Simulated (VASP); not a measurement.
**Mg$_{2}$Ge in VASP 6.6.1, single-point calculation**

INCAR

```
PREC = Accurate
EDIFF = 1E-7
NBANDS = 16
LASPH = .TRUE.
LREAL = .FALSE.
ISIF = 2
ENCUT = 80
NSW = 0
ISMEAR = -1
GGA = PE
SIGMA = 0.02
LCHARG = .FALSE.
IBRION = -1
NELM = 54
LWAVE = .FALSE.
```

KPOINTS

```
KPOINTS created by Atomic Simulation Environment
0
Gamma
8 8 8
0 0 0
```

POSCAR

```
Ge Mg
 1.0000000000000000
     0.0295421825000000    3.1808124074999999    3.1808124074999999
     3.1808124074999999    0.0295421825000000    3.1808124074999999
     3.1808124074999999    3.1808124074999999    0.0295421825000000
 Ge  Mg
   1   2
Cartesian
 -0.0000000000000000  0.0000000000000000  0.0000000000000000
  1.5958014203391784  1.5958014203391784  1.5958014203391784
  4.7953655771608208  4.7953655771608208  4.7953655771608208
```

The recommended PBE PAW datasets give the neutral cell 18 valence electrons.

Command

```
mpirun -np 1 vasp_std
```

OSZICAR

```
N       E                     dE             d eps       ncg     rms          rms(c)
DAV:   1     0.257068544511E+03    0.25707E+03   -0.18322E+03  2408   0.194E+02
DAV:   2     0.245943806154E+03   -0.11125E+02   -0.10709E+02  2792   0.487E+01
DAV:   3     0.245816099742E+03   -0.12771E+00   -0.12767E+00  2376   0.447E+00
DAV:   4     0.245815801909E+03   -0.29783E-03   -0.29780E-03  2864   0.233E-01
DAV:   5     0.245815800107E+03   -0.18019E-05   -0.18026E-05  2400   0.155E-02    0.891E+01
DAV:   6     0.819367492210E+03    0.57355E+03   -0.54437E+02  3144   0.105E+02    0.714E+01
DAV:   7     0.931373779575E+03    0.11201E+03   -0.23709E+02  3248   0.765E+01    0.861E+01
DAV:   8     0.935043714481E+03    0.36699E+01   -0.13348E+01  2392   0.158E+01    0.451E+01
DAV:   9     0.937943200362E+03    0.28995E+01   -0.49828E+00  2736   0.112E+01    0.917E-01
DAV:  10     0.937943332452E+03    0.13209E-03   -0.11887E-01  2680   0.173E+00    0.238E+00
DAV:  11     0.937943312422E+03   -0.20029E-04   -0.39908E-03  2456   0.362E-01    0.301E-01
DAV:  12     0.937943893206E+03    0.58078E-03   -0.11983E-03  2680   0.196E-01    0.168E-01
DAV:  13     0.937943912818E+03    0.19612E-04   -0.21940E-05  2664   0.235E-02    0.244E-02
DAV:  14     0.937943914354E+03    0.15362E-05   -0.70397E-06  2672   0.148E-02    0.130E-02
DAV:  15     0.937943914579E+03    0.22468E-06   -0.39120E-07  2584   0.353E-03    0.515E-03
DAV:  16     0.937943914493E+03   -0.85791E-07   -0.69042E-08  1424   0.149E-03
   1 F= 0.93794391E+03 E0= 0.93794475E+03  d E =-.167296E-02
```

It converged. Results: gap between bands v and c on the k mesh -5.19 eV (bands overlap: a metal); least direct gap on the k mesh 0.00 eV; pressure -3346.3 GPa; largest force 0.06 eV/Å. Band v is the last that the valence electrons fill when counted band by band, and c is the next.

Q: What is wrong with this input?

A: Cutoff far too low. On sound settings PBE gives a gap of 0.09 eV on its mesh and a pressure of 2.1 GPa for the intended cell. This run's energy (σ→0) differs from it by 315428 meV an atom.

Run time: the VASP run behind this (3 atoms in its input) needed 6.6 s on one MPI rank of Intel Xeon Platinum 8488C. The host was shared with other jobs, which can slow a run.
